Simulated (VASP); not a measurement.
# Ga₃₁N₃₂: constrained RPA: screened Coulomb integrals of the target levels

Ga₃₁N₃₂, defect, 63 atoms in the cell. PBE, constrained RPA for the effective Coulomb interaction; PAW potentials Ga_d_GW, N_GW (PBE set).

Empty bands asked for: 260; Cutoff of the response function (eV): 80.

## Input

INCAR.step1:
```
SYSTEM = Ga31N32
ALGO = Fast ; EDIFF = 1E-5
EDIFFG = -0.04 ; ENCUT = 420
GGA = PE ; IBRION = 2
ISMEAR = 0 ; ISPIN = 2
ISYM = 0 ; LASPH = .True.
LCHARG = .False. ; LREAL = Auto
LWAVE = .False. ; MAGMOM = 63*0.05
NELM = 80 ; NSW = 25
PREC = Normal ; SIGMA = 0.05
```

INCAR.step2:
```
SYSTEM = Ga31N32
ALGO = Normal ; EDIFF = 1E-7
ENCUT = 420 ; GGA = PE
ISMEAR = -1 ; ISYM = 0
LASPH = .True. ; LCHARG = .False.
LWAVE = .True. ; NELM = 150
PREC = Accurate ; SIGMA = 0.05
```

INCAR.step3, as INCAR.step2 but for:
```
- NELM = 150
+ LOPTICS = .True.
+ NBANDS = 542
+ NELM = 40
+ NELMIN = 12
```

INCAR.step4:
```
SYSTEM = Ga31N32
  ENCUT = 420
  PREC = Accurate
  ISMEAR = -1
  SIGMA = 0.05
  LASPH = .True.
  GGA = PE
  ISYM = 0
  ALGO = CRPA
  NBANDS = 544
  ENCUTGW = 80
  PRECFOCK = Fast
  LOCALIZED_BASIS = BLOCH
  LWAVE = .False.
  LCHARG = .False.
  NCRPA_BANDS = 278 279 280 281 282 283
  NTARGET_STATES = 278 279 280 281 282 283
```

INCAR.step5, as INCAR.step4 but for:
```
- NCRPA_BANDS = 278 279 280 281 282 283
```

INCAR.step6, as INCAR.step5 but for:
```
+ OMEGAMAX = 2
+ NCRPA_BANDS = 278 279 280 281 282 283
```

INCAR.step7, as INCAR.step6 but for:
```
- OMEGAMAX = 2
+ OMEGAMAX = 5
```

INCAR.step8 changes the same tag again: OMEGAMAX = 10.

KPOINTS:
```
k-points
0
Gamma
  1 1 1
```

POSCAR.step1:
```
Ga31N32
1.0
    9.0140024300      0.0000000000      0.0000000000
    0.0000000000      9.0140024300      0.0000000000
    0.0000000000      0.0000000000      9.0140024300
Ga N
31 32
Direct
    0.7500000000      0.2500000000      0.0000000000
    0.7500000000      0.0000000000      0.2500000000
    0.0000000000      0.0000000000      0.0000000000
    0.2500000000      0.2500000000      0.0000000000
    0.5000000000      0.5000000000      0.0000000000
    0.7500000000      0.7500000000      0.0000000000
    0.2500000000      0.0000000000      0.2500000000
    0.5000000000      0.2500000000      0.2500000000
    0.7500000000      0.5000000000      0.2500000000
    0.5000000000      0.0000000000      0.5000000000
    0.7500000000      0.2500000000      0.5000000000
    0.7500000000      0.0000000000      0.7500000000
    0.0000000000      0.5000000000      0.0000000000
    0.2500000000      0.7500000000      0.0000000000
    0.0000000000      0.2500000000      0.2500000000
    0.2500000000      0.5000000000      0.2500000000
    0.5000000000      0.7500000000      0.2500000000
    0.0000000000      0.0000000000      0.5000000000
    0.2500000000      0.2500000000      0.5000000000
    0.5000000000      0.5000000000      0.5000000000
    0.7500000000      0.7500000000      0.5000000000
    0.2500000000      0.0000000000      0.7500000000
    0.5000000000      0.2500000000      0.7500000000
    0.7500000000      0.5000000000      0.7500000000
    0.0000000000      0.7500000000      0.2500000000
    0.0000000000      0.5000000000      0.5000000000
    0.2500000000      0.7500000000      0.5000000000
    0.0000000000      0.2500000000      0.7500000000
    0.2500000000      0.5000000000      0.7500000000
    0.5000000000      0.7500000000      0.7500000000
    0.0000000000      0.7500000000      0.7500000000
    0.6250000000      0.1250000000      0.1250000000
    0.8750000000      0.3750000000      0.1250000000
    0.8750000000      0.1250000000      0.3750000000
    0.1250000000      0.1250000000      0.1250000000
    0.3750000000      0.3750000000      0.1250000000
    0.6250000000      0.6250000000      0.1250000000
    0.8750000000      0.8750000000      0.1250000000
    0.3750000000      0.1250000000      0.3750000000
    0.6250000000      0.3750000000      0.3750000000
    0.8750000000      0.6250000000      0.3750000000
    0.6250000000      0.1250000000      0.6250000000
    0.8750000000      0.3750000000      0.6250000000
    0.8750000000      0.1250000000      0.8750000000
    0.1250000000      0.6250000000      0.1250000000
    0.3750000000      0.8750000000      0.1250000000
    0.1250000000      0.3750000000      0.3750000000
    0.3750000000      0.6250000000      0.3750000000
    0.6250000000      0.8750000000      0.3750000000
    0.1250000000      0.1250000000      0.6250000000
    0.3750000000      0.3750000000      0.6250000000
    0.6250000000      0.6250000000      0.6250000000
    0.8750000000      0.8750000000      0.6250000000
    0.3750000000      0.1250000000      0.8750000000
    0.6250000000      0.3750000000      0.8750000000
    0.8750000000      0.6250000000      0.8750000000
    0.1250000000      0.8750000000      0.3750000000
    0.1250000000      0.6250000000      0.6250000000
    0.3750000000      0.8750000000      0.6250000000
    0.1250000000      0.3750000000      0.8750000000
    0.3750000000      0.6250000000      0.8750000000
    0.6250000000      0.8750000000      0.8750000000
    0.1250000000      0.8750000000      0.8750000000
```

Commands (each step's output is kept before the next begins):
```
cat potpaw_PBE.64/Ga_d_GW/POTCAR potpaw_PBE.64/N_GW/POTCAR > POTCAR
cp INCAR.step1 INCAR
cp POSCAR.step1 POSCAR
mpirun -np 8 vasp_gam > vasp.out
cp CONTCAR POSCAR
rm WAVECAR CHG
cp INCAR.step2 INCAR
mpirun -np 8 vasp_std > vasp.out
cp INCAR.step3 INCAR
mpirun -np 8 vasp_std > vasp.out
cp INCAR.step4 INCAR
mpirun -np 8 vasp_std > vasp.out
rm WFULL*.tmp
cp INCAR.step5 INCAR
mpirun -np 8 vasp_std > vasp.out
rm WFULL*.tmp
cp INCAR.step6 INCAR
mpirun -np 8 vasp_std > vasp.out
rm WFULL*.tmp
cp INCAR.step7 INCAR
mpirun -np 8 vasp_std > vasp.out
rm WFULL*.tmp
cp INCAR.step8 INCAR
mpirun -np 8 vasp_std > vasp.out
```

## Result

- Smallest screened Coulomb mean in the table (eV): 0.56
- Largest (eV): 0.62

Screened Coulomb integrals of the target levels:

| Screening | Number of target states | Screened Coulomb mean (eV) | Screened exchange between states (eV) | Bare exchange between states (eV) |
|---|---|---|---|---|
| those among the target levels left out | 6 | 0.62 | 0.10 | 0.39 |
| nothing left out | 6 | 0.56 | 0.08 | 0.39 |

Target levels:

| Band | Energy (eV) | Occupation |
|---|---|---|
| 278 | 4.65 | 1.00 |
| 279 | 4.65 | 1.00 |
| 280 | 4.65 | 1.00 |
| 281 | 5.16 | 0.50 |
| 282 | 5.16 | 0.50 |
| 283 | 5.16 | 0.50 |

Limits: at Gamma alone the cell of 63 atoms responds, the targets' own transitions included, like a medium with a dielectric constant of 11.1, and the screened values are too low where the host's own constant is smaller; no larger cell was tried.

VASP 6.6.1 took 546 s on 8 cores (Intel Xeon 6975P-C (Granite Rapids)), a shared host.
